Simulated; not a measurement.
Method: DFT PBE, scalar-relativistic, plane waves, PAW. Cutoff 420 eV, Γ-centred meshes of about 0.25 Å⁻¹ or finer for metals and 0.3 Å⁻¹ for insulators (2π included), Gaussian smearing. No spin polarisation.

Temperature and zero-point effects are left out.

Two forms of Ba₂TeMo₂ were relaxed alike.

A.

```yaml
crystal:
  lattice:
    - [4.22719, 0.00000, 0.00000]
    - [-2.11359, 3.66085, 0.00000]
    - [0.00000, 0.00000, 10.80670]
  atoms:
    - { symbol: Ba, position: [0.33333, 0.66667, 0.21492] }
    - { symbol: Ba, position: [0.66667, 0.33333, 0.78508] }
    - { symbol: Te, position: [0.00000, 0.00000, 0.00000] }
    - { symbol: Mo, position: [0.33333, 0.66667, 0.53734] }
    - { symbol: Mo, position: [0.66667, 0.33333, 0.46266] }
```

B.

```yaml
crystal:
  lattice:
    - [-2.58044, 2.59155, 5.87384]
    - [2.58044, -2.59155, 5.87384]
    - [2.58044, 2.59155, -5.87384]
  atoms:
    - { symbol: Ba, position: [0.31451, 0.81451, 0.50000] }
    - { symbol: Ba, position: [0.68549, 0.18549, 0.50000] }
    - { symbol: Te, position: [0.00000, 0.00000, 0.00000] }
    - { symbol: Mo, position: [0.29182, 0.50000, 0.79182] }
    - { symbol: Mo, position: [0.70818, 0.50000, 0.20818] }
```

Task: Which form is favoured at zero pressure, and by what margin per atom?

Result: A is lower, by 55 meV/atom. A has space group P-3m1 (No. 164), 33.4 Å³/atom and no gap on its mesh; B has space group Immm (No. 71), 31.4 Å³/atom and no gap. Counting Ba or Mo atoms around Te (for each partner element, those within 1.25 times its shortest distance or 1.15 times the sum of covalent radii, where it is the nearest in units of that sum or under 1.3), A has Te 6 and B has Te 8. The lower one is the more open, so pressure narrows the difference. Even the lower one lies +0.23 eV/atom against the reference forms of the elements (uncorrected), so neither is stable at this level. Both come from trial cells of a structure search, whose lowest cell (I4/mmm, 28.8 Å³/atom) lies 162 meV/atom below the lower of the two.

Spin–orbit coupling, which can matter for Te, is left out. Trial moments fell under 0.15 μB along the way in P-3m1 and Immm; another start might hold them. Cells relaxed within their symmetry can be saddle points. Some structure types and database cells were kept out of the candidates from the start, so a known form may be missing.

Wall-clock times with 5 atoms in the input, where recorded: PBE single point (2 runs), 24 to 88 s each; PBE cell relaxation (3 runs), 1.9 to 5.9 min each. They ran on one thread of Arm Neoverse V1. Launch command: `dft run input.yaml --threads 1 --pin off --max-ram 2560MiB --backend cpu --events-out ev --progress --plain --runs-dir out`. This isn't a like-for-like benchmark. The hosts were shared, and the program was a development build.
